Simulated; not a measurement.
Input

```yaml
crystal:
  lattice:
    - [1.8799878555, 1.0854114945, 3.3276505757]
    - [-1.8799878555, 1.0854114945, 3.3276505757]
    - [0.0, -2.1708229889, 3.3276505757]
  atoms:
    - { symbol: As, position: [0.7695128177, 0.7695128177, 0.7695128177] }
    - { symbol: As, position: [0.2304871823, 0.2304871823, 0.2304871823] }
hamiltonian:
  xc: lda
  pseudopotentials:
    kind: paw_fr
    paw:
      As: "pseudopotentials/As.paw"
basis:
  ecutwfc: 420
  fft_grid_basis: typed
kpoints:
  mp_grid: { grid: [10, 10, 10], shift: [0, 0, 0] }
magnetization:
  noncollinear: true
  spin_orbit: true
scf:
  occupations: { method: fermi_dirac, width: 0.1 }
```

Terminal output

```
Warning: the record states the generating functional pbe (its physics header spells it `PBE`), which answers neither for hamiltonian.xc's functional nor for the lda family's — results may be inconsistent (PPs are generated against a specific XC)
Engine: dft, x86_64-unknown-linux-gnu
Pseudopotentials: kind: paw_fr
Pseudopotential: As, paw_fr, valence charge 15, recommended cutoff 420 eV (normal) 
Functional definition: SPW92
  exchange = slater_x
  correlation = pw_c
non-collinear run that drives no moment, with spin-orbit: no starting moment large enough to seed its density (crystal.atoms[].spin), no starting occupations that ask for one, no magnetisation constraint and no magnetic field, so the semilocal B_xc is pinned to zero
Crystal: 2 atoms, lattice volume = 40.742 Å³
Basis set: ecut = 420 eV, 773 PW (Γ)
Bands: 38, of which v1, the nominal top of the filled ones, is band 30 counted from 1 (29 counted from 0)
Symmetry: 12 space group operations + 12 with time reversal
Magnetic group: BNS 166.98 (UNI 1328), of the structure as read, at distance tolerance 3.4e-5 Å
k-points: 116 of 1000
Projection manifold: j_resolved (fully-relativistic pseudo-atomic orbitals)
Non-local potential: As, projectors of the file, l = 0: 2, l = 1: 4, l = 2: 6, l = 3: 2
PAW form: soft (Blöchl's): semilocal exchange-correlation on the pseudo side does not see the compensation charge
PAW frozen core: As, regenerated for the run's functional, and the local potential with it (the file was generated under x = pbe(κ = 0.804, μ = 0.2195149727645171), c = pbe(β = 0.06672455060314922))
PAW one-centre angular grid: As, 590 points (default); XC on 64 Gauss nodes
Initial density: superposition of atomic densities (chi_scale 0.1, normalization cell)
Initial wavefunctions: pseudopotential atomic-orbital guess
Functional: x = slater, c = lda
SCF iter   1: F=—  HF=-9547.619193 eV  |F-HF|=—  |Δ(HF+E_count)|=         —  Δρ=2.27e-2  dr2=1.48e-1  dr2_m=0.00e0 (ungated)  ethr=3.10e-3  |M|=0.00e0 ∫|m|=0.00e0 μB  |m|>n=0.0e0 m-floor=0.0e0 τ_xc=0.0e0  β_m=0.30  ⟨swp⟩=7.5  Hψ=10230  notcnv=0  defer=4
spin=Noncollinear: Kerker preconditioning applied to the charge; magnetization (m_x, m_y, m_z) channels mix plain (no charge-response kernel on spin).
SCF iter   2: F=—  HF=-9547.607560 eV  |F-HF|=—  |Δ(HF+E_count)|=   1.16e-2  Δρ=1.76e-2  dr2=9.22e-2  dr2_m=0.00e0 (ungated)  ethr=4.93e-4  |M|=0.00e0 ∫|m|=0.00e0 μB  |m|>n=0.0e0 m-floor=0.0e0 τ_xc=0.0e0  β_m=0.62  ⟨swp⟩=1.0  Hψ=2668  notcnv=0  defer=14
SCF iter   3: F=—  HF=-9547.588622 eV  |F-HF|=—  |Δ(HF+E_count)|=   1.89e-2  Δρ=2.36e-3  dr2=3.28e-3  dr2_m=0.00e0 (ungated)  ethr=3.07e-4  |M|=0.00e0 ∫|m|=0.00e0 μB  |m|>n=0.0e0 m-floor=0.0e0 τ_xc=0.0e0  β_m=0.62  ⟨swp⟩=2.3  Hψ=2660  notcnv=0  defer=14
SCF iter   4: F=—  HF=-9547.587591 eV  |F-HF|=—  |Δ(HF+E_count)|=   1.03e-3  Δρ=1.44e-3  dr2=1.00e-3  dr2_m=0.00e0 (ungated)  ethr=1.09e-5  |M|=0.00e0 ∫|m|=0.00e0 μB  |m|>n=0.0e0 m-floor=0.0e0 τ_xc=0.0e0  β_m=0.81  ⟨swp⟩=2.0  Hψ=3723  notcnv=0  defer=14
SCF iter   5: F=—  HF=-9547.587520 eV  |F-HF|=—  |Δ(HF+E_count)|=   7.04e-5  Δρ=4.53e-4  dr2=8.07e-5  dr2_m=0.00e0 (ungated)  ethr=3.34e-6  |M|=0.00e0 ∫|m|=0.00e0 μB  |m|>n=0.0e0 m-floor=0.0e0 τ_xc=0.0e0  β_m=0.90  ⟨swp⟩=2.0  Hψ=2437  notcnv=0  defer=14
SCF iter   6: F=—  HF=-9547.587529 eV  |F-HF|=—  |Δ(HF+E_count)|=   8.91e-6  Δρ=5.84e-5  dr2=1.04e-6  dr2_m=0.00e0 (ungated)  ethr=2.69e-7  |M|=0.00e0 ∫|m|=0.00e0 μB  |m|>n=0.0e0 m-floor=0.0e0 τ_xc=0.0e0  β_m=0.95  ⟨swp⟩=2.9  Hψ=4001  notcnv=0  defer=28
SCF iter   7: F=-9547.587530 eV  HF=-9547.587530 eV  |F-HF|=1.30e-8  |Δ(HF+E_count)|=   4.92e-7  Δρ=1.06e-5  dr2=3.39e-8  dr2_m=0.00e0 (ungated)  ethr=3.33e-10  |M|=0.00e0 ∫|m|=0.00e0 μB  |m|>n=0.0e0 m-floor=0.0e0 τ_xc=0.0e0  ⟨swp⟩=3.0  Hψ=6155  notcnv=0
SCF 1 converged in 7 iterations: F = -9547.587530 eV  dr2 = 3.39e-8
SCF converged after 7 iterations
Magnetization: |M| = 0.0000 μB,  M = (+0.0000, +0.0000, +0.0000) μB
Absolute magnetization: 0.0000 μB (∫|m|)
  site 0: m = (+0.0000, +0.0000, +0.0000) μB, |m| = 0.0000 μB  (R = 1.04 Å)
  site 1: m = (+0.0000, +0.0000, +0.0000) μB, |m| = 0.0000 μB  (R = 1.04 Å)
Free energy (F): -9547.587530 eV
Harris-Foulkes:  -9547.587530 eV  (|F-HF|=1.30e-8)
Internal energy: -9547.581538 eV  (E = F + TS)
E sigma→0 (E₀):  -9547.584534 eV
Entropy (-TS):   -0.005992 eV (-2.996 meV/atom)
Fermi energy:    11.289851 eV
--- Per-component energies (eV) ---
  E_band       = -454.114560
  E_kinetic    = 207.373261
  E_local      = -3224.206093  (includes V_loc(G=0)·N_el)
  E_nonlocal   = -1330.179876
  E_hartree    = 1798.999658
  E_xc         = -158.807686
  E_vxc        = -160.172956  (∫ρ·V_xc dr)
  E_paw        = -3507.004164  (= ΣΔE_a)
  E_vpaw       = 455.067877  (= ΣTr[D̂ρ^β])
  E_aug_tail   = 0.000017  (compensation charges beyond the density's cutoff)
  E_ewald      = -3337.919629
  E_core_change = 4.162974  (= ΣΔE_core)
  E_smearing   = -0.005992  (= −TS)
  E_closure    = 0.000000  (closes the sum)
  Σ components = -9547.587530   (vs F -9547.587530, Δ=0.00e0)
```

Run time: a run of the calculation behind this (2 atoms in its input) took 2.1 s (wall time) on 4 threads (processor not recorded). The program was a development build.
